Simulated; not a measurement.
# Electric field gradients in Ti5Ge3

The cell is a structure deposited in the COD, its atoms then relaxed with PBE in this cell.

Space group P6_3/mcm (No. 193); a = 7.5370, c = 5.2230 Å, γ = 120.00°.

```csv
site,Wyckoff,site symmetry,x,y,z
Ti1,4d,3.2,0.3333,0.6667,0.0000
Ti5,6g,m2m,0.2498,0.0000,0.2500
Ge,6g,m2m,0.6102,0.0000,0.2500
```

One atom of each set is listed.

Computed with an electronic-structure code: DFT, r2SCAN, plane waves and PAW, scalar-relativistic, 500 eV cutoff, Γ-centred 6×6×7 k-points, Fermi–Dirac smearing 0.05 eV.

V_zz is the principal component of the electric field gradient with the largest magnitude, η = (V_xx − V_yy)/V_zz and C_Q = eQV_zz/h.

⁴⁹Ti: I = 7/2, Q = 247.0 mb; Ge-73: I = 9/2, Q = -196.0 mb. Nuclear quadrupole moments: year-2017 set (Pyykkö).

```csv
site,atoms,first shell,V_zz (10²¹ V/m²),η,C_Q (MHz)
Ti1,4,"8 Ti at 2.61–3.16 Å, 6 Ge at 2.67 Å",-1.58,0.00,-9.46
Ti5,6,"5 Ge at 2.58–2.82 Å, 10 Ti at 3.16–3.26 Å",-3.90,0.04,-23.3
Ge,6,"9 Ti at 2.58–2.82 Å, 2 Ge at 3.09 Å",8.14,0.66,-38.6
```

An axis of threefold or higher order runs through Ti1, so V_zz lies along it and η is zero.

With no gap above 0.1 eV, as in a metal, the gradients converge slowly in k; expect changes of a tenth or more on a denser mesh.

Time and hardware: the run behind this (16 atoms in its input) took 29 s on 4 threads of Intel Xeon Platinum 8375C (Ice Lake), with a peak memory of 2.2 GiB. Launch command: `dft run input.yaml --threads 4 --pin off --max-ram 8192MiB --backend cpu --events-out ev --progress --plain --runs-dir out`. The host was shared with other jobs. The program was a development build.
